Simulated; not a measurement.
InGa3N4 as one 8-atom ordering on the zincblende lattice, 8 atoms and 72 valence electrons in a cell of about 99 Å³, was run 7 times, each time on 4 threads of Arm Neoverse V1, with other jobs on the host. The times are single readings and vary with the host's load.

| run | k mesh | irreducible k | cutoff (eV) | plane waves | bands | SCF iterations | wall time | peak host memory (GiB) |
| --- | --- | --- | --- | --- | --- | --- | --- | --- |
| relaxation, PBE | 8×8×8 | 65 | 420 | 2053 | 44 | 73 | 88 s | 0.56 |
| relaxation, r2SCAN | 8×8×8 | 65 | 500 | 2475 | 44 | 37 | 81 s | 0.73 |
| bands, PBE | 10×10×10 | 116 | 420 | 1973 | 42 | 7 | 21 s | 0.7 |
| single point, r2SCAN | 10×10×10 | 116 | 500 | 2475 | 42 | 8 | 35 s | 0.83 |
| single point, HSE06 | 6×6×6 | 32 | 420 | 1973 | 42 | 22 | 6 min | 5.2 |
| single point, PBE+SOC | 10×10×10 | 116 | 420 | 1973 | 84 | 10 | 110 s | 2 |
| single point, PBE0 | 6×6×6 | 32 | 420 | 1973 | 42 | 21 | 5.7 min | 5 |

The slowest run (single point, HSE06) took about 17 times as long as the quickest (bands, PBE).

Only the levels marked +SOC include spin-orbit coupling.
